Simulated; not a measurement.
Level of theory: DFT PBE, scalar-relativistic, plane waves, PAW. Settings: cutoff 420 eV, Γ-centred meshes spaced at most about 0.3 Å⁻¹, and about 0.25 Å⁻¹ or finer for metals (2π included), Gaussian smearing. No spin polarisation.

Each guess is relaxed in cell and atoms at zero pressure, on a coarse mesh first where it starts far from rest and then on a converged one. The steps can't lower the symmetry of the start, but it can rise. Energies are static (0 K, no zero-point motion).

Two unrelaxed guesses for CdPtF₃:

Guess 1.

```
CELL_PARAMETERS angstrom
3.95617 0.00000 0.00000
0.00000 3.95617 0.00000
0.00000 0.00000 3.95617
ATOMIC_POSITIONS crystal
Cd 0.00000 0.00000 0.00000
Pt 0.50000 0.50000 0.50000
F 0.50000 0.50000 0.00000
F 0.00000 0.50000 0.50000
F 0.50000 0.00000 0.50000
```

Guess 2.

```
CELL_PARAMETERS angstrom
4.31122 0.00000 0.00000
0.00000 4.31122 0.00000
0.00000 0.00000 4.79010
ATOMIC_POSITIONS crystal
Cd 0.50000 0.50000 0.50000
Pt 0.00000 0.00000 0.00000
F 0.00000 0.50000 0.00000
F 0.50000 0.00000 0.00000
F 0.50000 0.50000 0.00000
```

Task: Do they relax into the same structure? If not, which is lower?

Result: No. Guess 1 ends lower, by 162 meV/atom. Guess 1: Pm-3m at 12.4 Å³/atom → Pm-3m (cubic perovskite type) at 16.4 Å³/atom; Guess 2: P4/mmm at 17.8 Å³/atom → P4/mmm at 16.9 Å³/atom. Counting F atoms around Cd and Pt (those within 1.25 times the shortest such distance or 1.15 times the sum of covalent radii, 1.27 where that leaves under three; the shortest distance is added where it exceeds 1.18 times the sum of covalent radii), the end of guess 1 has Cd 12 from 3.1 Å, Pt 6 and the end of guess 2 has Cd 2, Pt 4 from 2.3 Å. End of guess 1. Conventional cell: a = 4.340 Å. Cd is surrounded by 12 F at 3.07 Å (long against covalent radii, as for large ions); Pt is surrounded by 6 F at 2.17 Å; around F lie 2 Pt at 2.17 Å, 4 Cd at 3.07 Å and 8 F at 3.07 Å. End of guess 2. Conventional cell: a = 4.627 Å, c = 3.947 Å. Cd has 2 F at 1.97 Å; around Pt lie 4 F at 2.31 Å; F on a site of symmetry mmm is surrounded by 2 F at 2.31 Å and 2 Pt at 2.31 Å; 1 more site not described.

Ends held by symmetry can be saddle points. Neither end is the lowest form computed: that has space group Amm2 (No. 38) and lies 260 meV/atom below the better end. No dispersion correction is applied, so the spacing and binding between layers, chains or molecules are poorly described (P4/mmm), and this can change margins and order among such cells. Spin–orbit coupling, which can matter for Pt, is left out. In Pm-3m, P4/mmm an odd number of electrons in the primitive cell allows no gap without spin; a larger cell or a magnetic state could open one. A magnetic state wasn't ruled out in cells without spin, among them Pm-3m, P4/mmm. Some structure types and database cells were kept out of the candidates from the start, so a known form may be missing.
